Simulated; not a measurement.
GdSi2 in the MoSi2-type structure

The computed numbers are results of PBE+U (U_eff = 6 eV on Gd 4f), scalar-relativistic (collinear spin) in a plane-wave PAW code at 420 eV, 12×12×12 k-mesh, Gaussian smearing of 0.05 eV. The datasets are the program's generated set soft_2.

```
CELL_PARAMETERS angstrom
-1.69895 1.69895 5.07034
1.69895 -1.69895 5.07034
1.69895 1.69895 -5.07034
ATOMIC_POSITIONS crystal
Gd 0.00000 0.00000 0.00000
Si 0.29493 0.29493 0.00000
Si 0.70507 0.70507 0.00000
```

This is a trial structure made by placing the elements on a prototype's sites, so it needn't be the stable form.

Magnetic state: ferromagnetic, site spin moments Gd 7.29 μB.

The run above is the reference. The same cell was run again with other input settings; several of them aren't fit for production, so the rows show the settings' effect and aren't properties of the material.

```tsv
keys changed	outcome	ΔE (meV/atom)	P (GPa)	gap on the mesh (eV)	cell moment (μB)	largest force component (eV/Å)	SCF iterations	rough core-seconds	new warnings
none (reference)	converged	0.0	0.0	metal	7.65	0.002	–	–	–
scf.eigensolver.kind: "davidson"; basis.ecutrho_ratio: 4 → 8	converged	0.0	0.0	metal	7.65	0.002	9	40	–
basis.xc_grid: 2	converged	0.0	0.0	metal	7.65	0.002	9	40	–
```

These changes also left energy (to 0.1 meV/atom), pressure, gap, moment and forces as in the reference: scf.eigensolver.kind: "davidson".

ΔE is the energy with the smearing extrapolated to zero. It is left out where the change alters the Hamiltonian or the spin treatment. The varied runs start from atomic densities (corrected by the program's trained start where that serves), with the default search for lower states unless a row changes it, while the reference went on from a saved state, so a magnet may end in another state whatever the setting.

Q: What happens with these changes: scf.n_extra_bands: 8; scf.lower_state_search: "standard"; scf.occupations.width: 0.05 → null; scf.occupations.method: "gaussian" → "tetrahedron_uncorrected"?

A: outcome converged, ΔE (meV/atom) 17.6, P (GPa) 0.1, gap on the mesh (eV) metal, cell moment (μB) 7.61, largest force component (eV/Å) 0.012, SCF iterations 13, rough core-seconds 50, new warnings band table not solved further.

3 further runs (cut off, refused for memory, with changed atoms or starts, or in doubt) are left out.

Of the reference: No spin–orbit coupling, a notable omission for heavy elements. The run wasn't fully tested for a lower electronic state. Site moments are of spin, integrated over atomic spheres. The moments were started parallel, and the real magnetic order may be another.

Hardware for the timed runs behind this: 2 threads of Arm Neoverse V1. The hosts were shared, and the program was a development build.
